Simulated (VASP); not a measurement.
# AlN: thermal conductivity by Green and Kubo

AlN, F-43m (no. 216), 216 atoms in the cell. PBE, molecular dynamics; PAW potentials Al, N (PBE set).

Ensemble: NVE; Target temperature (K): 400; Forces from: machine-learned force field; Force field trained on: 32 atoms, 2x2x2 mesh.

## Input

INCAR.step1:
```
ML_LMLFF = T
ML_MODE = run
IBRION = 0
ISYM = 0
ML_OUTBLOCK = 10
TEBEG = 400
TEEND = 400
MDALGO = 3
LANGEVIN_GAMMA = 10 10
ISIF = 2
NSW = 4000
POTIM = 1.0
RANDOM_SEED = 744408 0 0
```

INCAR.step2:
```
ML_LMLFF = T
ML_MODE = run
IBRION = 0
ISYM = 0
ML_OUTBLOCK = 4
TEBEG = 400
TEEND = 400
MDALGO = 1
ANDERSEN_PROB = 0.0
ISIF = 2
NSW = 60000
POTIM = 1.0
RANDOM_SEED = 744408 0 0
ML_LHEAT = T
```

KPOINTS:
```
k-points
0
Gamma
  1 1 1
```

POSCAR.step1:
```
AlN
1.0
   13.1039613576      0.0000000000      0.0000000000
    0.0000000000     13.1039613576      0.0000000000
    0.0000000000      0.0000000000     13.1039613576
Al N
108 108
Direct
    0.0000000000      0.0000000000      0.0000000000
    0.0000000000      0.0000000000      0.3333333333
    0.0000000000      0.0000000000      0.6666666667
    0.0000000000      0.3333333333      0.0000000000
    0.0000000000      0.3333333333      0.3333333333
    0.0000000000      0.3333333333      0.6666666667
    0.0000000000      0.6666666667      0.0000000000
    0.0000000000      0.6666666667      0.3333333333
    0.0000000000      0.6666666667      0.6666666667
    0.3333333333      0.0000000000      0.0000000000
    0.3333333333      0.0000000000      0.3333333333
    0.3333333333      0.0000000000      0.6666666667
    0.3333333333      0.3333333333      0.0000000000
    0.3333333333      0.3333333333      0.3333333333
    0.3333333333      0.3333333333      0.6666666667
    0.3333333333      0.6666666667      0.0000000000
    0.3333333333      0.6666666667      0.3333333333
    0.3333333333      0.6666666667      0.6666666667
    0.6666666667      0.0000000000      0.0000000000
    0.6666666667      0.0000000000      0.3333333333
    0.6666666667      0.0000000000      0.6666666667
    0.6666666667      0.3333333333      0.0000000000
    0.6666666667      0.3333333333      0.3333333333
    0.6666666667      0.3333333333      0.6666666667
    0.6666666667      0.6666666667      0.0000000000
    0.6666666667      0.6666666667      0.3333333333
    0.6666666667      0.6666666667      0.6666666667
    0.0000000000      0.1666666667      0.1666666667
    0.0000000000      0.1666666667      0.5000000000
    0.0000000000      0.1666666667      0.8333333333
    0.0000000000      0.5000000000      0.1666666667
    0.0000000000      0.5000000000      0.5000000000
    0.0000000000      0.5000000000      0.8333333333
    0.0000000000      0.8333333333      0.1666666667
    0.0000000000      0.8333333333      0.5000000000
    0.0000000000      0.8333333333      0.8333333333
    0.3333333333      0.1666666667      0.1666666667
    0.3333333333      0.1666666667      0.5000000000
    0.3333333333      0.1666666667      0.8333333333
    0.3333333333      0.5000000000      0.1666666667
    0.3333333333      0.5000000000      0.5000000000
    0.3333333333      0.5000000000      0.8333333333
    0.3333333333      0.8333333333      0.1666666667
    0.3333333333      0.8333333333      0.5000000000
    0.3333333333      0.8333333333      0.8333333333
    0.6666666667      0.1666666667      0.1666666667
    0.6666666667      0.1666666667      0.5000000000
    0.6666666667      0.1666666667      0.8333333333
    0.6666666667      0.5000000000      0.1666666667
    0.6666666667      0.5000000000      0.5000000000
    0.6666666667      0.5000000000      0.8333333333
    0.6666666667      0.8333333333      0.1666666667
    0.6666666667      0.8333333333      0.5000000000
    0.6666666667      0.8333333333      0.8333333333
    0.1666666667      0.0000000000      0.1666666667
    0.1666666667      0.0000000000      0.5000000000
    0.1666666667      0.0000000000      0.8333333333
    0.1666666667      0.3333333333      0.1666666667
    0.1666666667      0.3333333333      0.5000000000
    0.1666666667      0.3333333333      0.8333333333
    0.1666666667      0.6666666667      0.1666666667
    0.1666666667      0.6666666667      0.5000000000
    0.1666666667      0.6666666667      0.8333333333
    0.5000000000      0.0000000000      0.1666666667
    0.5000000000      0.0000000000      0.5000000000
    0.5000000000      0.0000000000      0.8333333333
    0.5000000000      0.3333333333      0.1666666667
    0.5000000000      0.3333333333      0.5000000000
    0.5000000000      0.3333333333      0.8333333333
[... 95 lines left out ...]
    0.2500000000      0.0833333333      0.7500000000
    0.2500000000      0.4166666667      0.0833333333
    0.2500000000      0.4166666667      0.4166666667
    0.2500000000      0.4166666667      0.7500000000
    0.2500000000      0.7500000000      0.0833333333
    0.2500000000      0.7500000000      0.4166666667
    0.2500000000      0.7500000000      0.7500000000
    0.5833333333      0.0833333333      0.0833333333
    0.5833333333      0.0833333333      0.4166666667
    0.5833333333      0.0833333333      0.7500000000
    0.5833333333      0.4166666667      0.0833333333
    0.5833333333      0.4166666667      0.4166666667
    0.5833333333      0.4166666667      0.7500000000
    0.5833333333      0.7500000000      0.0833333333
    0.5833333333      0.7500000000      0.4166666667
    0.5833333333      0.7500000000      0.7500000000
    0.9166666667      0.0833333333      0.0833333333
    0.9166666667      0.0833333333      0.4166666667
    0.9166666667      0.0833333333      0.7500000000
    0.9166666667      0.4166666667      0.0833333333
    0.9166666667      0.4166666667      0.4166666667
    0.9166666667      0.4166666667      0.7500000000
    0.9166666667      0.7500000000      0.0833333333
    0.9166666667      0.7500000000      0.4166666667
    0.9166666667      0.7500000000      0.7500000000
    0.2500000000      0.2500000000      0.2500000000
    0.2500000000      0.2500000000      0.5833333333
    0.2500000000      0.2500000000      0.9166666667
    0.2500000000      0.5833333333      0.2500000000
    0.2500000000      0.5833333333      0.5833333333
    0.2500000000      0.5833333333      0.9166666667
    0.2500000000      0.9166666667      0.2500000000
    0.2500000000      0.9166666667      0.5833333333
    0.2500000000      0.9166666667      0.9166666667
    0.5833333333      0.2500000000      0.2500000000
    0.5833333333      0.2500000000      0.5833333333
    0.5833333333      0.2500000000      0.9166666667
    0.5833333333      0.5833333333      0.2500000000
    0.5833333333      0.5833333333      0.5833333333
    0.5833333333      0.5833333333      0.9166666667
    0.5833333333      0.9166666667      0.2500000000
    0.5833333333      0.9166666667      0.5833333333
    0.5833333333      0.9166666667      0.9166666667
    0.9166666667      0.2500000000      0.2500000000
    0.9166666667      0.2500000000      0.5833333333
    0.9166666667      0.2500000000      0.9166666667
    0.9166666667      0.5833333333      0.2500000000
    0.9166666667      0.5833333333      0.5833333333
    0.9166666667      0.5833333333      0.9166666667
    0.9166666667      0.9166666667      0.2500000000
    0.9166666667      0.9166666667      0.5833333333
    0.9166666667      0.9166666667      0.9166666667
```

Commands (each step's output is kept before the next begins):
```
cat potpaw_PBE.64/Al/POTCAR potpaw_PBE.64/N/POTCAR > POTCAR
cp ../ML_FF ML_FF
cp INCAR.step1 INCAR
cp POSCAR.step1 POSCAR
mpirun -np 8 vasp_std > vasp.out
cp CONTCAR POSCAR
cp ../ML_FF ML_FF
cp INCAR.step2 INCAR
mpirun -np 8 vasp_std > vasp.out
```

## Result

- Thermal conductivity (W/(m K)): 97.05
- Spread over the three directions (W/(m K)): 9.13
- Mean temperature (K): 414

Running integral:

| Time (fs) | Conductivity (W/(m K)) |
|---|---|
| 0 | 0.00 |
| 1532 | 18.94 |
| 3060 | 36.45 |
| 4592 | 57.32 |
| 6120 | 73.73 |
| 7652 | 86.79 |
| 9180 | 93.39 |
| 10712 | 98.14 |
| 12240 | 101.00 |
| 13772 | 98.38 |

ML_HEAT:
```
NSTEP=         4 QXYZ= -0.62587935E+00  0.52320948E+00  0.10662550E+00
 NSTEP=         8 QXYZ= -0.71011751E+00  0.36811150E+00  0.28199171E+00
 NSTEP=        12 QXYZ= -0.62308503E+00  0.12459963E+00  0.34378584E+00
 NSTEP=        16 QXYZ= -0.36036796E+00 -0.12617951E+00  0.31612396E+00
 NSTEP=        20 QXYZ=  0.54781156E-02 -0.33287710E+00  0.25489898E+00
 NSTEP=        24 QXYZ=  0.35936380E+00 -0.46926289E+00  0.18507486E+00
 NSTEP=        28 QXYZ=  0.58832730E+00 -0.51861162E+00  0.88552652E-01
 NSTEP=        32 QXYZ=  0.63172532E+00 -0.46250519E+00 -0.44405202E-01
 NSTEP=        36 QXYZ=  0.50994287E+00 -0.28179009E+00 -0.18449598E+00
 NSTEP=        40 QXYZ=  0.30467204E+00 -0.16719419E-02 -0.28233309E+00
 NSTEP=        44 QXYZ=  0.87604647E-01  0.28922526E+00 -0.30137397E+00
 NSTEP=        48 QXYZ= -0.12380716E+00  0.48304776E+00 -0.24009889E+00
[... further steps ...]
```

Limits: the forces come from a machine-learned force field (ML_FF) trained on 32 atoms, 2x2x2 mesh in a run that isn't shown, not from a calculation at each step; one short run of one cell: the integral has hardly settled, and the value can be off by half or more.

VASP 6.6.1 took 1262 s on 8 cores (AMD EPYC 7R43 (Zen 3)), a shared host.
